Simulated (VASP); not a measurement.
# A VASP 6.6.1 single-point calculation on GeSe

INCAR

```
LASPH = .TRUE.
LCHARG = .FALSE.
GGA = PE
LREAL = .FALSE.
ISIF = 2
LWAVE = .FALSE.
ENCUT = 520
SIGMA = 0.02
ISMEAR = -1
NSW = 0
IBRION = -1
NELM = 120
EDIFF = 1E-7
PREC = Accurate
NBANDS = 17
```

KPOINTS

```
KPOINTS created by Atomic Simulation Environment
0
Gamma
3 3 3
0 0 0
```

POSCAR

```
Ge Se
 1.0000000000000000
     0.0000000000000000    2.7827816597999999    2.7827816597999999
     2.7827816597999999    0.0000000000000000    2.7827816597999999
     2.7827816597999999    2.7827816597999999    0.0000000000000000
 Ge  Se
   1   1
Cartesian
  0.0000000000000000  0.0000000000000000  0.0000000000000000
  2.7827816597999999  2.7827816597999999  2.7827816597999999
```

The recommended PBE PAW datasets give the neutral cell 20 valence electrons.

Command

```
mpirun -np 1 vasp_std
```

OSZICAR

```
N       E                     dE             d eps       ncg     rms          rms(c)
DAV:   1     0.118528969484E+03    0.11853E+03   -0.10307E+04   145   0.242E+03
DAV:   2     0.664679704163E+01   -0.11188E+03   -0.10822E+03   144   0.453E+02
DAV:   3    -0.830009665898E+01   -0.14947E+02   -0.14869E+02   171   0.102E+02
DAV:   4    -0.862815926957E+01   -0.32806E+00   -0.32783E+00   150   0.155E+01
DAV:   5    -0.863227082491E+01   -0.41116E-02   -0.41115E-02   158   0.210E+00    0.423E+00
DAV:   6    -0.855083767101E+01    0.81433E-01   -0.20856E-01   197   0.318E+00    0.259E+00
DAV:   7    -0.855148965783E+01   -0.65199E-03   -0.38930E-02   151   0.975E-01    0.102E+00
DAV:   8    -0.855251698322E+01   -0.10273E-02   -0.43510E-03   174   0.744E-01    0.588E-02
DAV:   9    -0.855255742848E+01   -0.40445E-04   -0.39132E-04   189   0.265E-01    0.464E-02
DAV:  10    -0.855256685519E+01   -0.94267E-05   -0.43558E-05   140   0.449E-02    0.149E-02
DAV:  11    -0.855256810555E+01   -0.12504E-05   -0.12825E-05   182   0.459E-02    0.258E-03
DAV:  12    -0.855256808086E+01    0.24696E-07   -0.12309E-06   171   0.117E-02    0.169E-03
DAV:  13    -0.855256780910E+01    0.27175E-06   -0.10913E-07   116   0.403E-03    0.169E-03
DAV:  14    -0.855256779894E+01    0.10168E-07   -0.16803E-08    79   0.946E-04
   1 F= -.85525678E+01 E0= -.85525678E+01  d E =-.103189E-12
```

Standard output (part)

```
POSCAR found type information on POSCAR GeSe
 POSCAR found :  2 types and       2 ions
 LDA part: xc-table for (Slater+PW92), standard interpolation
 POSCAR, INCAR and KPOINTS ok, starting setup
 WAVECAR not read
 entering main loop
```

From OUTCAR

```
k-points           NKPTS =      4   k-points in BZ     NKDIM =      4   number of bands    NBANDS=     17

   NELECT =      20.0000    total number of electrons

   dimension x,y,z NGX =    30 NGY =   30 NGZ =   30
   dimension x,y,z NGXF=    60 NGYF=   60 NGZF=   60

  energy-cutoff  :      520.00
  volume of cell :       43.10
      direct lattice vectors                 reciprocal lattice vectors
     0.000000000  2.782781660  2.782781660    -0.179676332  0.179676332  0.179676332
     2.782781660  0.000000000  2.782781660     0.179676332 -0.179676332  0.179676332
     2.782781660  2.782781660  0.000000000     0.179676332  0.179676332 -0.179676332

 k-points in reciprocal lattice and weights: KPOINTS created by Atomic Simulation Env
   0.00000000  0.00000000  0.00000000       0.037
   0.33333333  0.00000000  0.00000000       0.296
   0.33333333  0.33333333  0.00000000       0.222
  -0.33333333  0.33333333  0.00000000       0.444

 E-fermi :   5.4389

 k-point     1 :       0.0000    0.0000    0.0000
  band No.  band energies     occupation
      1     -19.6543      2.00000
      2     -19.6543      2.00000
      3     -19.6498      2.00000
      4     -19.6498      2.00000
      5     -19.6498      2.00000
      6      -9.6096      2.00000
      7       0.1742      2.00000
      8       3.1405      2.00000
      9       3.1405      2.00000
     10       3.1405      2.00000
     11       9.7112      0.00000
     12       9.7112      0.00000
     13       9.7112      0.00000
     14      11.4770      0.00000
     15      11.4770      0.00000
     16      11.4770      0.00000
     17      13.9236      0.00000

 k-point     2 :       0.3333    0.0000    0.0000
  band No.  band energies     occupation
      1     -19.6566      2.00000
      2     -19.6566      2.00000
      3     -19.6490      2.00000
      4     -19.6460      2.00000
      5     -19.6460      2.00000
      6      -8.5941      2.00000
      7      -3.1268      2.00000
      8       3.2690      2.00000
      9       3.2690      2.00000
     10       4.8616      2.00000
     11       6.8029      0.00000
     12       6.8029      0.00000
     13       6.8637      0.00000
     14      12.9301      0.00000
     15      14.2428      0.00000
     16      14.2428      0.00000
     17      18.4982      0.00000

 k-point     3 :       0.3333    0.3333    0.0000
  band No.  band energies     occupation
      1     -19.6627      2.00000
      2     -19.6520      2.00000
      3     -19.6517      2.00000
      4     -19.6439      2.00000
      5     -19.6439      2.00000
      6      -8.3123      2.00000
      7      -2.1477      2.00000
      8       1.3290      2.00000
      9       1.5999      2.00000
     10       1.5999      2.00000
     11       8.7167      0.00000
     12       9.9101      0.00000
     13      10.7097      0.00000
     14      10.7097      0.00000
     15      15.5236      0.00000
     16      16.9314      0.00000
     17      17.4132      0.00000

 ...

  Total        0.8361873      0.8361873      0.8361873      0.0000000      0.0000000      0.0000000
  in kB       31.0847045     31.0847045     31.0847045      0.0000000      0.0000000      0.0000000
  external PRESSURE =      31.0847045 kB  Pullay stress =       0.0000000 kB

 POSITION                                       TOTAL-FORCE (eV/Angst)
 -----------------------------------------------------------------------------------
      0.00000      0.00000      0.00000        -0.000000      0.000000     -0.000000
      2.78278      2.78278      2.78278         0.000000     -0.000000      0.000000
 -----------------------------------------------------------------------------------
    total drift:                               -0.000000      0.000000      0.000000

  FREE ENERGIE OF THE ION-ELECTRON SYSTEM (eV)
  ---------------------------------------------------
  free  energy   TOTEN  =        -8.5525677989 eV

  energy  without entropy=       -8.5525677989  energy(sigma->0) =       -8.55256780
```

It converged. Results: gap between bands v and c on the k mesh 1.94 eV; least direct gap on the k mesh 1.94 eV; pressure 3.1 GPa. Band v is the last that the valence electrons fill when counted band by band, and c is the next.

These settings aren't sound, so the numbers aren't properties of the crystal.

On sound settings PBE gives a gap of 0.23 eV on its mesh and a pressure of 3.4 GPa for the intended cell.

The run took about 6.1 s on one core of a shared host (Intel Xeon Platinum 8488C) and held 0.16 GiB at most.
